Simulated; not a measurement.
Calculated field gradients at the nuclei for SnO under strain

The cell is a COD entry, relaxed with PBE at fixed cell and then changed (z compressed by 2 %, ions relaxed).

```yaml
crystal:
  lattice:
    - [2.50000, -2.86000, 0.00000]
    - [2.50000, 2.86000, 0.00000]
    - [0.00000, 0.00000, 10.89760]
  atoms:
    - { symbol: Sn, position: [0.00001, 0.99999, 0.98788] }
    - { symbol: Sn, position: [0.99999, 0.00001, 0.48788] }
    - { symbol: Sn, position: [0.49987, 0.50013, 0.26912] }
    - { symbol: Sn, position: [0.50013, 0.49987, 0.76912] }
    - { symbol: O, position: [0.99999, 0.49997, 0.37850] }
    - { symbol: O, position: [0.00001, 0.50003, 0.87850] }
    - { symbol: O, position: [0.50003, 0.00001, 0.37850] }
    - { symbol: O, position: [0.49997, 0.99999, 0.87850] }
```

Atoms are numbered from 1 in the order listed; like atoms form one site, named after its first atom.

Method: Kohn–Sham DFT, PBE, plane waves and PAW, scalar-relativistic, 420 eV cutoff, Γ-centred 8×8×3 k-points, Fermi–Dirac smearing 0.02 eV.

C_Q = eQV_zz/h, which is 24.18 MHz for Q = 1 b and V_zz = 10²¹ V/m²; η = (V_xx − V_yy)/V_zz. Directions are in the Cartesian axes of the cell vectors above, for the atom listed; none is given where the gradient is under 0.02 or η is above 0.95.

```json
{"site": "Sn", "first atom": "1", "first shell": "4 O at 2.24 Å", "V_zz (10²¹ V/m²)": "-18.30", "η": "0.30", "direction of V_zz (x, y, z)": "0.00 0.00 1.00"}
{"site": "O", "first atom": "5", "first shell": "4 Sn at 2.24 Å", "V_zz (10²¹ V/m²)": "-5.02", "η": "0.43", "direction of V_zz (x, y, z)": "1.00 0.00 0.00"}
```

At Sn V_zz points towards the open side of its shell (within 1°).

Without spin–orbit coupling (the program notes it for Sn) the gradients can shift by some per cent, and by up to a factor of two, as the program warns. The database positions were far from equilibrium, so the relaxed structure may not be the compound's real one.

The relaxation (4 steps) took 63 s of wall time (60 s of CPU time) and 0.59 GiB at its peak, on 1 thread of Intel Xeon 6975P-C (Granite Rapids) (x86_64; 16 cores open to the job, memory cap 3.0 GiB, no GPU), a shared host with a load of 0.5 a core.
